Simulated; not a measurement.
Input

```yaml
crystal:
  lattice:
    - [2.2672586491, 1.3090023913, 4.1166667488]
    - [-2.2672586491, 1.3090023913, 4.1166667488]
    - [0.0, -2.6180047827, 4.1166667487]
  atoms:
    - { symbol: Bi, position: [0.2317091399, 0.2317091399, 0.2317091399] }
    - { symbol: Bi, position: [0.7682908601, 0.7682908601, 0.7682908601] }
hamiltonian:
  xc: r2scan
  pseudopotentials:
    kind: paw
    paw:
      Bi: "pseudopotentials/Bi.paw"
basis:
  ecutwfc: 500
  fft_grid_basis: typed
kpoints:
  mp_grid: { grid: [9, 9, 9], shift: [0, 0, 0] }
magnetization:
  spin_polarized: false
scf:
  occupations: { method: gaussian, width: 0.3 }
  lower_state_search: "off"
output:
  stress: true
  write_density: true
  write_potential: true
  elf: true
  volumetric_format: npy
```

Terminal output

```
Engine: dft, aarch64-unknown-linux-gnu
Pseudopotentials: kind: paw
Pseudopotential: Bi, paw, valence charge 15, recommended cutoff 500 eV (meta_gga) 
Functional definition: r2SCAN
  parameter k0 = 0.174
  parameter k1 = 0.065
  parameter a1 = 4.9479
  exchange = r2scan_x(k0 = k0, k1 = k1, a1 = a1)
  correlation = r2scan_c
Crystal: 2 atoms, lattice volume = 73.306 Å³
Basis set: ecut = 500 eV, 1857 PW (Γ), exchange–correlation on 144×144×144 points (64 copies of the dense FFT grid, shifted against one another)
Bands: 19, of which v1, the nominal top of the filled ones, is band 15 counted from 1 (14 counted from 0)
Symmetry: 12 space group operations
Space group: R-3m (ITA 166), of the structure as read, at distance tolerance 4.2e-5 Å
k-points: 85 of 729
Non-local potential: Bi, projectors of the file, l = 0: 2, l = 1: 2, l = 2: 2, l = 3: 2
PAW form: soft (Blöchl's): semilocal exchange-correlation on the pseudo side does not see the compensation charge
PAW frozen core: Bi, regenerated for the run's functional (the file was generated under x = pbe(κ = 0.804, μ = 0.2195149727645171), c = pbe(β = 0.06672455060314922))
PAW one-centre angular grid: Bi, 590 points (default); XC on 160 Gauss nodes
Initial density: superposition of atomic densities (neutral atoms: chi_scale 0, normalization atom), corrected by the library's trained network
Initial wavefunctions: pseudopotential atomic-orbital guess
Functional: x = r2scan, c = r2scan; τ floored in thin density (d = 2e-4 eV/Å³)
SCF iter   1: F=-24822.121042 eV  HF=-24822.115683 eV  |F-HF|=5.36e-3  |Δ(HF+E_count)|=         —  Δρ=3.35e-3  dr2=5.54e-3  dr2_τ=1.88e-3  ethr=1.77e-3  ⟨swp⟩=5.0  Hψ=7351  notcnv=0
SCF iter   2: F=-24822.123617 eV  HF=-24822.122825 eV  |F-HF|=7.92e-4  |Δ(HF+E_count)|=   7.14e-3  Δρ=2.05e-3  dr2=2.02e-3  dr2_τ=8.21e-5  ethr=1.85e-5  ⟨swp⟩=3.0  Hψ=4245  notcnv=0
SCF iter   3: F=-24822.124152 eV  HF=-24822.124092 eV  |F-HF|=5.99e-5  |Δ(HF+E_count)|=   1.27e-3  Δρ=4.20e-4  dr2=1.47e-4  dr2_τ=3.65e-6  ethr=6.74e-6  ⟨swp⟩=2.0  Hψ=2956  notcnv=0
SCF iter   4: F=-24822.124180 eV  HF=-24822.124179 eV  |F-HF|=1.32e-6  |Δ(HF+E_count)|=   8.66e-5  Δρ=1.35e-4  dr2=2.41e-5  dr2_τ=3.30e-7  ethr=4.91e-7  ⟨swp⟩=2.0  Hψ=2382  notcnv=0
SCF iter   5: F=-24822.124175 eV  HF=-24822.124176 eV  |F-HF|=9.63e-7  |Δ(HF+E_count)|=   3.11e-6  Δρ=3.27e-5  dr2=2.18e-6  dr2_τ=2.12e-8  ethr=8.05e-8  ⟨swp⟩=2.0  Hψ=2042  notcnv=0
SCF iter   6: F=-24822.124176 eV  HF=-24822.124176 eV  |F-HF|=1.68e-8  |Δ(HF+E_count)|=   4.26e-7  Δρ=1.21e-5  dr2=1.42e-7  dr2_τ=5.57e-9  ethr=7.27e-9  ⟨swp⟩=2.0  Hψ=2042  notcnv=0
SCF iter   7: F=-24822.124176 eV  HF=-24822.124176 eV  |F-HF|=4.69e-10  |Δ(HF+E_count)|=   4.72e-8  Δρ=3.70e-6  dr2=2.05e-8  dr2_τ=1.17e-10  ethr=3.33e-10  ⟨swp⟩=11.4  Hψ=12796  notcnv=0
SCF 1 converged in 7 iterations: F = -24822.124176 eV  dr2 = 2.05e-8
SCF converged after 7 iterations
Free energy (F): -24822.124176 eV
Harris-Foulkes:  -24822.124176 eV  (|F-HF|=4.69e-10)
Internal energy: -24822.115106 eV  (E = F + TS)
E sigma→0 (E₀):  -24822.119641 eV
Entropy (-TS):   -0.009070 eV (-4.535 meV/atom)
Fermi energy:    9.160365 eV
--- Per-component energies (eV) ---
  E_band       = -254.394701
  E_kinetic    = 602.188657
  E_local      = -3189.955815  (includes V_loc(G=0)·N_el)
  E_nonlocal   = 1121.565430
  E_hartree    = 1046.929918
  E_xc         = -280.559888
  E_vxc        = -311.524426  (∫ρ·V_xc dr)
  E_paw        = -21377.905139  (= ΣΔE_a)
  E_vpaw       = -592.244511  (= ΣTr[D̂ρ^β])
  E_aug_tail   = -0.000561  (compensation charges beyond the density's cutoff)
  E_vtau       = 21.716378  (kinetic-family band-sum trace: ∫τ·v_τ [+ j·A + Jᵃ·Aᵃ] dr)
  E_ewald      = -2746.128802
  E_core_change = 1.751094  (= ΣΔE_core)
  E_smearing   = -0.009070  (= −TS)
  E_closure    = 0.000000  (closes the sum)
  Σ components = -24822.124176   (vs F -24822.124176, Δ=0.00e0)
--- Stress (GPa, compression-positive) ---
        0.008895       0.000000      -0.000000
        0.000000       0.008895      -0.000000
       -0.000000      -0.000000       0.019037
  P = ⅓ Tr σ = 0.0123 GPa (0.123 kbar)
--- Band table (eV; the first three rows and the last of 85) ---
  k-point 0: bands = ["-14.6313", "-14.6313", "-14.4785", "-14.4785", "-14.4563", "-14.2872", "-14.2780", "-14.2780", "-14.1557", "-14.1557", "-4.4094", "1.3060", "7.3361", "7.8536", "7.8536", "11.4191", "11.9953", "11.9953", "15.1956"]
  k-point 1: bands = ["-14.6238", "-14.6200", "-14.4751", "-14.4713", "-14.4507", "-14.2929", "-14.2838", "-14.2809", "-14.1683", "-14.1636", "-4.2901", "1.0471", "7.4072", "7.7868", "7.8181", "11.3064", "11.5416", "11.7763", "14.7049"]
  k-point 2: bands = ["-14.6033", "-14.5875", "-14.4676", "-14.4513", "-14.4330", "-14.3125", "-14.3005", "-14.2871", "-14.2027", "-14.1848", "-3.9378", "0.3610", "7.4094", "7.7394", "7.8743", "10.4434", "11.0890", "11.2630", "14.5887"]
  k-point 84: bands = ["-14.5626", "-14.5600", "-14.4531", "-14.4488", "-14.4263", "-14.3134", "-14.3008", "-14.2981", "-14.2372", "-14.2320", "-3.2882", "-0.9580", "6.7833", "8.0119", "8.6898", "9.9232", "10.5090", "11.7492", "15.8858"]
```

Command:

```sh
dft run input.yaml --threads 2 --pin off --max-ram 5120MiB --backend cpu --events-out ev --progress --plain --runs-dir out
```

On 2 threads of Arm Neoverse V1 (shared host) this took about 12 s of wall time and 25 s of CPU time, with 0.61 GiB at the peak.
